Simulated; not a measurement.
# Equation of state of potassium, bcc

Method: DFT, revPBE, plane waves (420 eV) with PAW, scalar-relativistic. (PAW data from PBE, frozen cores regenerated.)

The cell is scaled uniformly from the relaxed one, with fractional coordinates and shape fixed. Energies are extrapolated to zero smearing, pressures are those at the given smearing. Magnetic state: spin not included.

```csv
V (Å³/atom),E − E₀ (meV/atom),P (GPa)
70.113,13.4,0.51
73.300,5.5,0.31
76.487,1.3,0.15
79.674,0.0,0.01
82.861,1.2,-0.10
86.048,4.5,-0.20
89.235,9.5,-0.28
```

Problem. Fit a third-order Birch-Murnaghan equation.

Solution. V₀ = 79.59 Å³/atom, B₀ = 3.1 GPa, B₀′ = 3.7.

Timing: 7 timed runs behind this (revPBE equation of state) needed 1.6 to 2.1 s of wall time each (median 1.8 s), on 4 threads (processor not recorded). The program was a development build.
